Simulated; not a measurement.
InAs (wurtzite type), DFT, PBE, all-electron LAPW, scalar-relativistic, on 1 thread of Intel(R) Xeon(R) Platinum 8488C (Sapphire Rapids) (shared host).

Command: `dft run input.yaml --threads 1 --pin off --max-ram 3072MiB --backend cpu --events-out ev --progress --plain --runs-dir out`

```yaml
crystal:
  lattice:
    - [3.8798631188, 0.0, 0.0]
    - [-1.9399315594, 3.360060024, 0.0]
    - [0.0, 0.0, 6.5392825098]
  atoms:
    - { symbol: In, position: [0.3333333333, 0.6666666667, 0.004658081] }
    - { symbol: In, position: [0.6666666667, 0.3333333333, 0.504658081] }
    - { symbol: As, position: [0.3333333333, 0.6666666667, 0.371341919] }
    - { symbol: As, position: [0.6666666667, 0.3333333333, 0.871341919] }
kpoints:
  mp_grid: { grid: [9, 9, 5] }
scf:
  occupations: { method: fermi_dirac, width: 0.05 }
hamiltonian:
  xc: pbe
  pseudopotentials: { kind: all_electron, lapw: { basis_error: 0.001 } }
output:
  forces: true
  stress: true
  eigenvalues: true
  populations: true
```

Task: How large is the problem that the program sets up?

Result: 36 irreducible k-points, 1285 plane waves at Γ, 65 bands.

Task: About how long does it take, and how much memory?

Result: 90 s of wall time for 9 SCF iterations, with a peak of 0.67 GiB. Times on shared machines scatter by tens of per cent.
